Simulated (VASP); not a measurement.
# SiC (Moissanite) with LDA: from relaxation to properties, part 3 of 4

Wanted: the relaxed cell of SiC (Moissanite) and its properties. The start is a cell from a database of measured crystal structures.

VASP 6.6.1; LDA; plane waves and PAW (Si, C).

So far, gap on the k-mesh (eV): step 2 (full relaxation (LDA)) 2.28; step 4 (density, ELF and potential (LDA)) 2.28. The relaxed cell has a = 3.058, c = 5.019 Å (conventional setting).

## Step 6: Total and projected DOS (LDA)

A density of states needs more k-points than a total energy; ISMEAR = -5 takes tetrahedra, and LORBIT projects the states on the PAW spheres. The mesh is finer than in the run before.

INCAR

```
SYSTEM = SiC
PREC = Accurate
ENCUT = 520
EDIFF = 1E-06
NELM = 100
ISMEAR = -5
SIGMA = 0.05
LREAL = .FALSE.
ALGO = Normal
GGA = CA
NBANDS = 22
LORBIT = 11
LWAVE = .FALSE.
LCHARG = .FALSE.
KPAR = 4
NEDOS = 2001
```

POSCAR

```
SiC
1.0
    3.0581022093      0.0000000000      0.0000000000
   -1.5290511047      2.6483942006      0.0000000000
    0.0000000000      0.0000000000      5.0190891393
Si C
2 2
Direct
    0.3333333333      0.6666666667      0.0045990563
    0.6666666667      0.3333333333      0.5045990563
    0.3333333333      0.6666666667      0.3804009437
    0.6666666667      0.3333333333      0.8804009437
```

KPOINTS

```
Automatic mesh
0
Gamma
15 15 8
0 0 0
```

The projector-augmented-wave data sets are Si and C (LDA family, release 64).

Started as:

```console
> mpirun -np 4 vasp_std
```

Log:

```text
[... set-up lines as in an earlier step ...]
 entering main loop
       N       E                     dE             d eps       ncg     rms          rms(c)
DAV:   1     0.175321369165E+02    0.17532E+02   -0.67660E+03  5940   0.654E+02
DAV:   2    -0.354177028171E+02   -0.52950E+02   -0.49663E+02  7642   0.135E+02
DAV:   3    -0.374603314029E+02   -0.20426E+01   -0.20254E+01  7536   0.217E+01
DAV:   4    -0.374714808542E+02   -0.11149E-01   -0.11148E-01  7004   0.202E+00
DAV:   5    -0.374715516955E+02   -0.70841E-04   -0.70841E-04  7492   0.152E-01    0.131E+01
DAV:   6    -0.334393586242E+02    0.40322E+01   -0.42745E+00  6818   0.120E+01    0.584E+00
DAV:   7    -0.333215307531E+02    0.11783E+00   -0.95643E-01  7534   0.480E+00    0.253E+00
DAV:   8    -0.332803771452E+02    0.41154E-01   -0.40795E-02  6876   0.103E+00    0.626E-01
DAV:   9    -0.332760097237E+02    0.43674E-02   -0.39657E-03  7538   0.387E-01    0.101E-01
DAV:  10    -0.332760625378E+02   -0.52814E-04   -0.52588E-04  6778   0.106E-01    0.638E-02
DAV:  11    -0.332760686676E+02   -0.61298E-05   -0.16264E-05  7318   0.217E-02    0.186E-02
DAV:  12    -0.332760681022E+02    0.56535E-06   -0.29495E-06  7146   0.931E-03
   1 F= -.33276068E+02 E0= -.33276068E+02  d E =0.000000E+00
```

The job ended after 8.8 s (4 MPI ranks of Intel Xeon 6975P-C (Granite Rapids), shared host; peak memory 0.79 GiB).

Parts of OUTCAR (step 6):

```text
   k-points           NKPTS =    135   k-points in BZ     NKDIM =    135   number of bands    NBANDS=     22

   NELECT =      16.0000    total number of electrons

 E-fermi :   8.4258

 k-point     1 :       0.0000    0.0000    0.0000
  band No.  band energies     occupation
    ...
      4       7.0903      2.00000
      5       7.0903      2.00000
      6       8.2993      2.00000
      7       8.4145      2.00000
      8       8.4145      2.00000
      9      13.3246      0.00000
     10      14.8171      0.00000
     11      15.0707      0.00000
     12      15.0707      0.00000
     13      16.2159      0.00000
    ...

  Total       -0.0022420     -0.0022420     -0.0014860      0.0000000      0.0000000      0.0000000
  in kB       -0.0883644     -0.0883644     -0.0585678      0.0000000      0.0000000      0.0000000
  external PRESSURE =      -0.0784322 kB  Pullay stress =       0.0000000 kB

 POSITION                                       TOTAL-FORCE (eV/Angst)
 -----------------------------------------------------------------------------------
     -0.00000      1.76560      0.02308         0.000000     -0.000000      0.000162
      1.52905      0.88280      2.53263         0.000000      0.000000      0.000162
     -0.00000      1.76560      1.90927         0.000000      0.000000     -0.000162
      1.52905      0.88280      4.41881        -0.000000     -0.000000     -0.000162
 -----------------------------------------------------------------------------------
    total drift:                               -0.000000      0.000000      0.000120

  FREE ENERGIE OF THE ION-ELECTRON SYSTEM (eV)
  ---------------------------------------------------
  free  energy   TOTEN  =       -33.2760681022 eV

  energy  without entropy=      -33.2760681022  energy(sigma->0) =      -33.27606810

[... 8 parts as in an earlier step ...]

[... 8 further parts left out ...]
```

This step gave:

```
irreducible k-points           : 135
Fermi energy                   : 8.426 eV
pressure                       : -0.007843 GPa
least direct gap at k          : 0.4667, 0, 0
gap on the k-mesh              : 2.118 eV
least direct gap on the k-mesh : 3.920 eV
```

The density of states has structure finer than the step of the table below, so its rows give means over 0.5 eV, whole bins alone (the curve runs from -12.0 to 9.16 eV). Peaks (eV: height): total -10.58: 2.12, -1.86: 3.21, 7.02: 3.06, 8.67: 2.52; C p -7.45: 0.303, -1.86: 1.19, 8.67: 0.366; Si p -2.85: 0.389, -1.86: 0.555, 7.11: 0.566, 8.67: 0.440; Si s -7.78: 0.433, 7.02: 0.233, 8.67: 0.166; C s -10.58: 0.850, 7.02: 0.193.

States under -12.0 eV and over 9.2 eV are left out. Density of states against energy, zero at the valence-band top; means over each step; values in states/eV/cell:

```csv
energy (eV),total,C p,Si p,Si s,C s
-11.5,1.06,0.0152,0.0846,0.127,0.363
-11.0,1.05,0.0108,0.105,0.0809,0.398
-10.5,1.28,0.0108,0.152,0.0430,0.519
-10.0,0.0141,5.7e-5,0.00168,1.8e-4,0.00607
-9.5,0,0,0,0,0
-9.0,0.00126,2.1e-4,1.6e-4,1.9e-4,3.4e-5
-8.5,0.249,0.0424,0.0195,0.0557,0.00559
-8.0,1.13,0.194,0.0745,0.278,0.0368
-7.5,1.64,0.287,0.110,0.405,0.0721
-7.0,1.01,0.179,0.0900,0.192,0.0753
-6.5,0.954,0.177,0.101,0.141,0.0828
-6.0,1.23,0.244,0.166,0.123,0.0865
-5.5,1.20,0.261,0.173,0.105,0.0627
-5.0,1.20,0.278,0.181,0.0852,0.0587
-4.5,1.39,0.345,0.222,0.0791,0.0545
-4.0,1.45,0.384,0.239,0.0692,0.0474
-3.5,1.73,0.500,0.302,0.0607,0.0396
-3.0,2.10,0.647,0.370,0.0565,0.0341
-2.5,2.06,0.683,0.354,0.0449,0.0286
-2.0,2.73,0.983,0.466,0.0360,0.0241
-1.5,2.06,0.796,0.323,0.0166,0.0122
-1.0,1.19,0.495,0.157,0.00514,0.00503
-0.5,0.649,0.292,0.0645,0.00109,0.00176
0.0,0.114,0.0548,0.00790,2.2e-5,1.0e-4
0.5,0,0,0,0,0
1.0,0,0,0,0,0
1.5,0,0,0,0,0
2.0,0.00166,8.0e-5,1.9e-4,0,0
2.5,0.0715,0.00422,0.00792,1.7e-4,6.2e-5
3.0,0.439,0.0216,0.0403,0.0294,0.0196
3.5,1.22,0.0819,0.117,0.0719,0.0636
4.0,1.29,0.106,0.131,0.0697,0.0638
4.5,1.36,0.116,0.152,0.0796,0.0658
5.0,1.41,0.124,0.175,0.0942,0.0696
5.5,1.27,0.111,0.152,0.118,0.0563
6.0,1.41,0.127,0.182,0.148,0.0472
6.5,1.77,0.178,0.221,0.180,0.0625
7.0,2.45,0.218,0.432,0.185,0.133
7.5,2.24,0.232,0.423,0.142,0.110
8.0,1.81,0.221,0.327,0.122,0.0938
8.5,2.02,0.290,0.343,0.134,0.114
```

The gap on this mesh is 2.12 eV. In the top eV of the valence band the largest shares in the PAW spheres are C p 44 % and Si p 11 %. The rest lies in smaller channels or between the spheres.

## Step 7: Electric field gradients (LDA)

Field gradients probe how far the charge around each nucleus departs from cubic symmetry; LASPH keeps the non-spherical terms inside the spheres.

INCAR

```
SYSTEM = SiC
PREC = Accurate
ENCUT = 520
EDIFF = 1E-07
NELM = 100
ISMEAR = 0
SIGMA = 0.05
LREAL = .FALSE.
ALGO = Normal
GGA = CA
NBANDS = 14
LORBIT = 11
LWAVE = .FALSE.
LCHARG = .FALSE.
KPAR = 4
LEFG = .TRUE.
LASPH = .TRUE.
```

POSCAR is that of step 6.

KPOINTS

```
Automatic mesh
0
Gamma
10 10 6
0 0 0
```

Started as:

```console
> mpirun -np 4 vasp_std
```

Log:

```text
[... set-up lines as in an earlier step ...]
 entering main loop
       N       E                     dE             d eps       ncg     rms          rms(c)
[... 5 cycles as in an earlier step ...]
DAV:   6    -0.334421237554E+02    0.40294E+01   -0.94681E+00  2018   0.188E+01    0.608E+00
DAV:   7    -0.333201796827E+02    0.12194E+00   -0.11987E+00  2168   0.676E+00    0.247E+00
DAV:   8    -0.332813955737E+02    0.38784E-01   -0.67347E-02  1850   0.167E+00    0.726E-01
DAV:   9    -0.332758616001E+02    0.55340E-02   -0.93232E-03  1946   0.674E-01    0.119E-01
DAV:  10    -0.332759127993E+02   -0.51199E-04   -0.52104E-04  1940   0.161E-01    0.626E-02
DAV:  11    -0.332759164499E+02   -0.36506E-05   -0.15671E-05  2006   0.334E-02    0.189E-02
DAV:  12    -0.332759153183E+02    0.11316E-05   -0.29593E-06  1988   0.108E-02    0.652E-03
DAV:  13    -0.332759149624E+02    0.35583E-06   -0.13313E-06  2036   0.682E-03    0.134E-03
DAV:  14    -0.332759149803E+02   -0.17876E-07   -0.55380E-08  1120   0.190E-03
ion   1
     0.0000000    -0.0000000     0.0000000    -0.2389655    -0.0000000     0.0000000
     0.0000353    -0.0000000     0.0000000    -0.2389655    -0.0000000     0.0000000
     0.0000487    -0.0000000     0.0000000    -0.2389655    -0.0000000     0.0000000
     0.0000670    -0.0000000     0.0000000    -0.2389655    -0.0000000     0.0000000
     0.0000923    -0.0000000     0.0000000    -0.2389655    -0.0000000     0.0000000

     0.0000000    -0.0000000     0.0000000    -2.4010538    -0.0000000     0.0000000
     0.0000353    -0.0000000     0.0000000    -2.4010499    -0.0000000     0.0000000
     0.0000487    -0.0000000     0.0000000    -2.4010474    -0.0000000     0.0000000
     0.0000670    -0.0000000     0.0000000    -2.4010433    -0.0000000     0.0000000
     0.0000923    -0.0000000     0.0000000    -2.4010366    -0.0000000     0.0000000

ion   2
     0.0000000    -0.0000000    -0.0000000    -0.2389655     0.0000000     0.0000000
     0.0000353    -0.0000000    -0.0000000    -0.2389655     0.0000000     0.0000000
     0.0000487    -0.0000000    -0.0000000    -0.2389655     0.0000000     0.0000000
     0.0000670    -0.0000000    -0.0000000    -0.2389655     0.0000000     0.0000000
     0.0000923    -0.0000000    -0.0000000    -0.2389655     0.0000000     0.0000000

     0.0000000    -0.0000000    -0.0000000    -2.4010538     0.0000000     0.0000000
     0.0000353    -0.0000000    -0.0000000    -2.4010499     0.0000000     0.0000000
     0.0000487    -0.0000000    -0.0000000    -2.4010474     0.0000000     0.0000000
     0.0000670    -0.0000000    -0.0000000    -2.4010433     0.0000000     0.0000000
     0.0000923    -0.0000000    -0.0000000    -2.4010366     0.0000000     0.0000000

ion   3
     0.0000000    -0.0000000    -0.0000000    -1.0944514     0.0000000     0.0000000
     0.0000266    -0.0000000    -0.0000000    -1.0944514     0.0000000     0.0000000
     0.0000367    -0.0000000    -0.0000000    -1.0944514     0.0000000     0.0000000
     0.0000505    -0.0000000    -0.0000000    -1.0944514     0.0000000     0.0000000
     0.0000695    -0.0000000    -0.0000000    -1.0944514     0.0000000     0.0000000

     0.0000000    -0.0000000    -0.0000000    -1.8151139     0.0000000     0.0000000
     0.0000266    -0.0000000    -0.0000000    -1.8151137     0.0000000     0.0000000
     0.0000367    -0.0000000    -0.0000000    -1.8151136     0.0000000     0.0000000
     0.0000505    -0.0000000    -0.0000000    -1.8151134     0.0000000     0.0000000
     0.0000695    -0.0000000    -0.0000000    -1.8151131     0.0000000     0.0000000

ion   4
     0.0000000    -0.0000000     0.0000000    -1.0944514    -0.0000000     0.0000000
     0.0000266    -0.0000000     0.0000000    -1.0944514    -0.0000000     0.0000000
     0.0000367    -0.0000000     0.0000000    -1.0944514    -0.0000000     0.0000000
     0.0000505    -0.0000000     0.0000000    -1.0944514    -0.0000000     0.0000000
     0.0000695    -0.0000000     0.0000000    -1.0944514    -0.0000000     0.0000000

     0.0000000    -0.0000000     0.0000000    -1.8151139    -0.0000000     0.0000000
     0.0000266    -0.0000000     0.0000000    -1.8151137    -0.0000000     0.0000000
     0.0000367    -0.0000000     0.0000000    -1.8151136    -0.0000000     0.0000000
     0.0000505    -0.0000000     0.0000000    -1.8151134    -0.0000000     0.0000000
     0.0000695    -0.0000000     0.0000000    -1.8151131    -0.0000000     0.0000000

   1 F= -.33275915E+02 E0= -.33275915E+02  d E =-.547762E-18
```

Run time: 3.8 s. Hardware: 4 MPI ranks; peak memory 0.58 GiB.

OUTCAR, selected parts (step 7):

```text
   NELECT =      16.0000    total number of electrons

 E-fermi :   8.7002

 k-point     4 :       0.3000   -0.0000    0.0000
  band No.  band energies     occupation
    ...
      4       2.4016      2.00000
      5       4.6229      2.00000
      6       5.5855      2.00000
      7       6.9102      2.00000
      8       7.6155      2.00000
      9      11.9779      0.00000
     10      13.5774      0.00000
     11      15.8016      0.00000
     12      15.9477      0.00000
     13      16.7239      0.00000
    ...

  Total        0.0022535      0.0022535      0.0014365     -0.0000000      0.0000000      0.0000000
  in kB        0.0888205      0.0888205      0.0566174     -0.0000000      0.0000000      0.0000000
  external PRESSURE =       0.0780862 kB  Pullay stress =       0.0000000 kB

 POSITION                                       TOTAL-FORCE (eV/Angst)
 -----------------------------------------------------------------------------------
     -0.00000      1.76560      0.02308        -0.000000      0.000000     -0.000029
      1.52905      0.88280      2.53263         0.000000     -0.000000     -0.000029
     -0.00000      1.76560      1.90927         0.000000     -0.000000      0.000029
      1.52905      0.88280      4.41881        -0.000000      0.000000      0.000029
 -----------------------------------------------------------------------------------
    total drift:                               -0.000000      0.000000     -0.000111

  FREE ENERGIE OF THE ION-ELECTRON SYSTEM (eV)
  ---------------------------------------------------
  free  energy   TOTEN  =       -33.2759149803 eV

  energy  without entropy=      -33.2759149803  energy(sigma->0) =      -33.27591498

 Electric field gradients after diagonalization (V/A^2)
 (convention: |V_zz| > |V_xx| > |V_yy|)
----------------------------------------------------------------------
 ion       V_xx      V_yy      V_zz     asymmetry (V_yy - V_xx)/ V_zz
----------------------------------------------------------------------
   1      -1.598    -1.598     3.196       0.000
   2      -1.598    -1.598     3.196       0.000
   3      -1.059    -1.059     2.118       0.000
   4      -1.059    -1.059     2.118       0.000
----------------------------------------------------------------------

[... 13 parts as in an earlier step ...]

[... 4 further parts left out ...]
```

Numbers from this step:

- SCF cycles: 14
- bands: 14
- irreducible k-points: 56
- Fermi energy: 8.700 eV
- pressure: 0.007809 GPa
- conduction bottom at k: 0.3, 0.3, 0
- least direct gap at k: 0.5, 0, 0
- gap on the k-mesh: 2.279 eV
- least direct gap on the k-mesh: 3.908 eV

Electric field gradients, by row:

```csv
atom,Vxx (V/Å²),Vyy (V/Å²),Vzz (V/Å²),asymmetry
Si1,-1.598,-1.598,3.196,0
Si2,-1.598,-1.598,3.196,0
C3,-1.059,-1.059,2.118,0
C4,-1.059,-1.059,2.118,0
```

The largest gradient, 3.20 V/Å², sits on Si1 and like sites; the stable nuclei of Si have no quadrupole moment in their ground state, so NMR and NQR don't see it.

(Part 3 of 4 ends here.)

[Lines on the potential files, build, host, timing and source positions are cut from VASP's logs without a mark.]

[Logs are printed without paths, hosts, clocks, repeated set-up lines and the standing remarks that a program may print on its own settings, such as how far it seeks lower states.]

[Hosts, paths, dates, database ids (printed as entryN), source tags and the programs' standing remarks are cut or masked in the printed files.]

[A measured line is paired with the nearest computed mode of its activity, which favours agreement.]

[In band tables of VASP the shares of atoms and orbitals are scaled to a sum of 1 inside the atoms' spheres.]
